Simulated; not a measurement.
AlBP₂, ordered on the zincblende lattice (P-4m2) with 8 atoms a cell at its r2SCAN geometry, run at 3 levels of theory. The calculation is spin-unpolarised, and the structure need not be a phase that has been made.

The r2SCAN input:
```yaml
crystal:
  lattice:
    - [3.4956328748, 0.0, 0.0]
    - [0.0, 3.4956328748, 0.0]
    - [0.0, 0.0, 10.3588018482]
  atoms:
    - { symbol: B, position: [0.5, 0.0, 0.8947415366] }
    - { symbol: P, position: [0.5, 0.5, 0.0] }
    - { symbol: B, position: [0.0, 0.5, 0.1052584634] }
    - { symbol: P, position: [0.0, 0.0, 0.2101068806] }
    - { symbol: Al, position: [0.5, 0.0, 0.3564973781] }
    - { symbol: P, position: [0.5, 0.5, 0.5] }
    - { symbol: Al, position: [0.0, 0.5, 0.6435026219] }
    - { symbol: P, position: [0.0, 0.0, 0.7898931194] }
kpoints:
  mp_grid: { grid: [8, 8, 4] }
  band_path:
    path:
      - [0.0, 0.0, 0.0]
      - [0.0, 0.5, 0.0]
      - [0.5, 0.5, 0.0]
      - [0.0, 0.0, 0.5]
      - [0.0, 0.5, 0.5]
      - [0.5, 0.5, 0.5]
    npoints: 1
hamiltonian:
  xc: r2scan
scf:
  occupations: { method: fixed }
  n_extra_bands: 6
output:
  forces: true
  stress: true
  eigenvalues: true
```

Main results, then, where recorded, the levels near the gap in eV from the Fermi energy (columns number the bands from 0), one row a point of the path (Γ, X, M, Z, R, A):
```
Crystal: 8 atoms, lattice volume = 126.579 Å³
Symmetry: 8 space group operations
Space group: P-4m2 (ITA 115)
```
```
Basis set: ecut = 500 eV, 3205 PW (Γ)
Bands: 22, of which v1, the nominal top of the filled ones, is band 16 counted from 1 (15 counted from 0)
k-points: 45 of 256 (time reversal used)
Free energy (F): -4433.581368 eV
Fermi energy:    7.241478 eV
--- Forces (eV/Å), atoms counted from 1 ---
  atom   1  B       0.00000      0.00000    -0.00244
  atom   2  P       0.00000      0.00000      0.00000
  atom   3  B       0.00000      0.00000      0.00244
  atom   4  P       0.00000      0.00000      0.00310
  atom   5  Al      0.00000      0.00000      0.00315
  atom   6  P       0.00000      0.00000      0.00000
  atom   7  Al      0.00000      0.00000    -0.00315
  atom   8  P       0.00000      0.00000    -0.00310
--- Stress (GPa, compression-positive) ---
       -0.098518       0.000000       0.000000
        0.000000      -0.098518       0.000000
        0.000000       0.000000       0.104828
  P = ⅓ Tr σ = -0.0307 GPa (-0.307 kbar)
```
```tsv
band_11	band_12	band_13	band_14	band_15	band_16	band_17	band_18
-1.537	-1.537	-0.527	0.000	0.000	0.839	1.012	2.222
-2.728	-1.870	-1.842	-0.642	-0.610	1.983	2.128	3.371
-4.653	-3.660	-3.649	-3.566	-3.566	0.960	1.258	1.637
-1.407	-1.291	-1.291	-0.273	-0.273	0.889	0.957	2.160
-2.763	-2.727	-2.649	-0.644	-0.612	2.518	2.644	3.158
-4.499	-3.941	-3.941	-3.892	-3.827	1.541	2.442	2.501
```

With r2SCAN the gap is 0.84 eV and direct, at Γ.

**Question.** In the first input these blocks are replaced (the band path and keys that only write files left aside):
```yaml
kpoints:
  mp_grid: { grid: [4, 4, 2] }
hamiltonian:
  xc: hse06
```
What comes out?

**Answer.**
```
Basis set: ecut = 420 eV, 2455 PW (Γ)
Bands: 22, of which v1, the nominal top of the filled ones, is band 16 counted from 1 (15 counted from 0)
k-points: 12 of 32
Exchange kernel: α = 0.2500, screened, ω = 0.2079 Å⁻¹, Wigner–Seitz truncation, v(0) = 1026.3354 eV·Å³, q-mesh 4×4×2
hybrid outer 1: dexx = +1.269e-2 eV, tail = 8.05e-6 eV
hybrid outer 2: dexx = +4.455e-7 eV, tail = 7.02e-9 eV, Δε = 1.01e-3 eV, ΔF = 2.96e-3 eV/Å
Free energy (F): -4414.999858 eV
Fermi energy:    6.901112 eV
--- Forces (eV/Å), atoms counted from 1 ---
  atom   1  B       0.00000      0.00000      0.00671
  atom   2  P       0.00000      0.00000      0.00000
  atom   3  B       0.00000      0.00000    -0.00671
  atom   4  P       0.00000      0.00000    -0.11369
  atom   5  Al      0.00000      0.00000    -0.00780
  atom   6  P       0.00000      0.00000      0.00000
  atom   7  Al      0.00000      0.00000      0.00780
  atom   8  P       0.00000      0.00000      0.11369
--- Stress (GPa, compression-positive) ---
       -0.128526       0.000000       0.000000
        0.000000      -0.128526       0.000000
        0.000000       0.000000      -1.182128
  P = ⅓ Tr σ = -0.4797 GPa (-4.797 kbar)
```
```tsv
band_11	band_12	band_13	band_14	band_15	band_16	band_17	band_18
-1.610	-1.610	-0.498	0.000	0.000	1.363	1.578	2.715
-2.789	-1.906	-1.873	-0.684	-0.630	2.521	2.650	3.984
-4.825	-3.779	-3.742	-3.704	-3.704	1.343	1.672	2.098
-1.446	-1.340	-1.340	-0.274	-0.274	1.429	1.510	2.689
-2.850	-2.789	-2.725	-0.686	-0.633	3.156	3.246	3.644
-4.659	-4.101	-4.101	-4.022	-3.922	1.937	2.874	2.972
```
With HSE06 the valence top lies at Γ and the conduction bottom at M, 1.34 eV higher; the smallest vertical gap, at Γ, is 1.36 eV. Least and direct gap differ so little that the kind isn't settled. The lowest empty level at Γ lies only 20 meV higher, so the place of the conduction bottom isn't settled. With the atoms held, the mean pressure is -0.5 GPa (compression positive). (The program warns that its thresholds are loose for a hybrid's stress.)

PBE0. Against the first input these blocks differ (the band path and keys that only write files left aside):
```yaml
kpoints:
  mp_grid: { grid: [4, 4, 2] }
hamiltonian:
  xc: pbe0
```

```
Basis set: ecut = 420 eV, 2455 PW (Γ)
Bands: 22, of which v1, the nominal top of the filled ones, is band 16 counted from 1 (15 counted from 0)
k-points: 12 of 32
hybrid outer 1: dexx = +2.061e-2 eV, tail = 2.06e-5 eV
hybrid outer 2: dexx = +2.528e-6 eV, tail = 6.62e-9 eV, Δε = 2.50e-3 eV, ΔF = 1.03e-2 eV/Å
Free energy (F): -4416.164052 eV
Fermi energy:    6.542193 eV
--- Forces (eV/Å), atoms counted from 1 ---
  atom   1  B       0.00000      0.00000      0.00595
  atom   2  P       0.00000      0.00000      0.00000
  atom   3  B       0.00000      0.00000    -0.00595
  atom   4  P       0.00000      0.00000    -0.10409
  atom   5  Al      0.00000      0.00000    -0.00922
  atom   6  P       0.00000      0.00000      0.00000
  atom   7  Al      0.00000      0.00000      0.00922
  atom   8  P       0.00000      0.00000      0.10409
--- Stress (GPa, compression-positive) ---
       -0.260182       0.000000       0.000000
        0.000000      -0.260182       0.000000
        0.000000       0.000000      -1.286332
  P = ⅓ Tr σ = -0.6022 GPa (-6.022 kbar)
```
```tsv
band_11	band_12	band_13	band_14	band_15	band_16	band_17	band_18
-1.637	-1.637	-0.481	0.000	0.000	2.069	2.290	3.419
-2.808	-1.912	-1.878	-0.700	-0.646	3.226	3.355	4.708
-4.877	-3.803	-3.767	-3.731	-3.731	2.035	2.366	2.798
-1.449	-1.359	-1.359	-0.280	-0.280	2.137	2.219	3.402
-2.876	-2.808	-2.747	-0.702	-0.648	3.877	3.965	4.360
-4.703	-4.140	-4.140	-4.053	-3.953	2.638	3.585	3.681
```

The PBE0 gap is indirect, 2.03 eV (Γ to M), below the direct gap of 2.07 eV at Γ. The lowest empty level at Γ lies only 35 meV higher, so the place of the conduction bottom isn't settled. The mean pressure at these positions is -0.6 GPa, compression counted positive. The stress of a hybrid is loosely converged here.

Small level splittings and stresses of the hybrids carry the error of their coarser meshes.

Totals of different functionals can't be compared.

Wall-clock times with 8 atoms in the input: PBE band structure, 8 s; r2SCAN single point, 11 s; r2SCAN relaxation, 14 s; PBE relaxation, 25 s; PBE0 single point, 41 s; HSE06 single point, 41 s. They ran on 4 threads of Arm Neoverse V1. Launch command: `dft run input.yaml --threads 4 --pin off --max-ram 6451MiB --backend cpu --events-out ev --progress --plain --runs-dir out`. Each time covers all that its run computed. The hosts were shared, so the times are rough. The program was a development build.
